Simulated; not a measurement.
**GdSe (antiNiAs): equation of state**

An exercise on one series of results from a longer session: the logs are not shown, and one member is left open.

Method: DFT PBE+U (U_eff = 6 eV on Gd 4f), scalar-relativistic, plane waves, PAW.

2 further runs of the same task are left out: 2 that didn't finish. Runs told in other sessions of the task aren't counted.

## The structure to begin with

It takes space group P6_3/mmc (No. 194, hexagonal). Conventional cell: a = 3.988 Å, b = 3.988 Å, c = 7.329 Å, α = 90.00°, β = 90.00°, γ = 120.00°. Gd (site symmetry -6m2) has 6 Se at 2.94 Å in its first shell of neighbours. Around Se (site symmetry -3m) lie 6 Gd at 2.94 Å.

As a file:

```
CELL_PARAMETERS angstrom
3.98844 0.00000 0.00000
-1.99422 3.45409 0.00000
0.00000 0.00000 7.32851
ATOMIC_POSITIONS crystal
Gd 0.33333 0.66667 0.25000
Gd 0.66667 0.33333 0.75000
Se 0.00000 0.00000 0.00000
Se 0.00000 0.00000 0.50000
```

An earlier run at PBE+U (U_eff = 6 eV on Gd 4f) left this cell at 25.240 Å³/atom and -0.08 GPa (8×8×4 mesh). The large moments point both ways and cancel.

Volume factors to run: 0.980, 1.020, 0.960, 1.040, 1.070, 1.100, 0.945.

Set-up of the first run:

File input.yaml:

```yaml
crystal:
  lattice:
    - [3.9616694449, 0.0, 0.0]
    - [-1.9808347224, 3.4309063807, 0.0]
    - [0.0, 0.0, 7.2793251985]
  atoms:
    - { symbol: Gd, position: [0.3333333333, 0.6666666667, 0.25], spin: -7.97 }
    - { symbol: Gd, position: [0.6666666667, 0.3333333333, 0.75], spin: 7.97 }
    - { symbol: Se, position: [0.0, 0.0, 4.752e-07] }
    - { symbol: Se, position: [0.0, 0.0, 0.4999995248] }
basis:
  ecutwfc: 420
  ecutrho_ratio: 4
kpoints:
  mp_grid: { grid: [8, 8, 4] }
hamiltonian:
  xc: pbe
  hubbard:
    sites:
      - { species: Gd, l: f, u_eff: 6.0, starting_ns: start.occupation_matrices }
    ns_hold: { iters: 6 }
scf:
  occupations: { method: gaussian, width: 0.05 }
  lower_state_search: "off"
output:
  forces: true
  stress: true
  eigenvalues: true
  populations: true
magnetization:
  spin_polarized: true
relax:
  f_tol: 0.01
  max_steps: 40
  cell: { stress_tol: 0.1, fix: [volume] }
```

start.occupation_matrices holds the open shells' occupation matrices from the neighbouring geometry.

Launch:

```bash
dft run input.yaml --threads 2 --pin off --max-ram 2662MiB --backend cpu --events-out ev --progress --plain --runs-dir out
```

Steps of the session up to this table: At 0.980 of the relaxed volume; Scaling the volume by 1.020; Scaling the volume by 0.960; Volume × 1.040; Scaling the volume by 1.070; Volume × 1.100; At 0.945 of the relaxed volume.

One table of the session follows, with a row left open; its other results are not shown here.

It belongs to the step «Energy and pressure against volume». 

```
volume (Å³/atom)  energy (meV/atom)  pressure (GPa)  moment of atom 1 (μB)
          23.852              18.22            4.49                  -7.22
          24.231               9.24            3.11                  -7.23
          24.735               2.10            1.44                  -7.24
          25.240               0.00           -0.08                  -7.25
          25.745                  ?               ?                      ?
          26.250               8.92           -2.65                  -7.26
          27.007              25.35           -4.24                  -7.28
          27.764              48.69           -5.59                  -7.29
```

Estimate the missing values for volume (Å³/atom) = 25.745.

Worked estimate for «energy (meV/atom)». A straight line through the neighbours (25.240, 0.00) and (26.250, 8.92) gives 0.00 + (8.92 − 0.00) × (25.745 − 25.240) / (26.250 − 25.240) = 4.46; a parabola fitted to 4 rows on both sides gives 2.51.

The run gave: energy (meV/atom): 2.43; pressure (GPa): -1.43; moment of atom 1 (μB): -7.25. In «energy (meV/atom)» the line misses by +2.03 and the parabola by +0.08.

To keep in mind: Warnings in the runs' records: filled band counts differ across k points, stability check not made.

Timing: 8 of the runs behind this (inputs of 4 atoms) needed 41 s to 2 min of wall time each (median 48 s), on 2 threads of Arm Neoverse V2. The hosts were shared with other jobs. The program was a development build.
